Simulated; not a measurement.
The elements of this relaxed trial crystal are hidden behind letters.

```
lattice vectors (Å)
   4.6470    0.0000    0.0000
   0.0000    4.6470    0.0000
   0.0000    0.0000    4.6470
fractional positions
X 0.0000 0.5000 0.5000
X 0.5000 0.0000 0.5000
X 0.5000 0.5000 0.0000
Z 0.0000 0.0000 0.0000
```

The calculation used DFT PBE, scalar-relativistic, plane waves, PAW. Settings of the last relaxation (4-atom cell): 420 eV, 10×10×10 k points, Gaussian smearing of 0.10 eV, collinear spin.

```
Space group                                 : Pm-3m (No. 221)
Conventional cell                           : a = 4.647 Å
Volume per atom                             : 25.09 Å³
Density                                     : 8.34 g/cm³
Energy over the elements                    : −0.33 eV/atom
Gap on the 10×10×10 mesh of the 4-atom cell : 0 eV (a metal)
Net moment per atom                         : 5.57 μB
```

Energies are uncorrected and count from the elements' standard states at the same level.

Question: X is a lanthanide and Z is a p-block element of period 3. Which elements are they?

Answer: X = Gd, Z = S, so the formula is Gd3S. Density times volume gives a mean mass of 8.34 × 25.09/1.6605 = 126.0 u per atom, and this set has 126.0 u. Gd has 4 S at 3.29 Å and 8 Gd at 3.29 Å; S is surrounded by 12 Gd at 3.29 Å. Other sets within the hints have nearly the same mass, so mass alone doesn't settle it; this one was computed.

The 4f shell of Gd is treated without a Hubbard U, which places its levels poorly. The magnetic state reached may not be the lowest. A structure relaxed within its symmetry needn't be a true minimum.

Wall time of the runs with 4 atoms in the input, where recorded: PBE single point, 20 s; PBE cell relaxation, 4.1 min. They ran on one thread of Arm Neoverse N1. Launch command: `dft run input.yaml --threads 1 --pin off --max-ram 2560MiB --backend cpu --events-out ev --progress --plain --runs-dir out`. Each time covers all that its run computed. The hosts were shared, so the times are rough. The program was a development build.
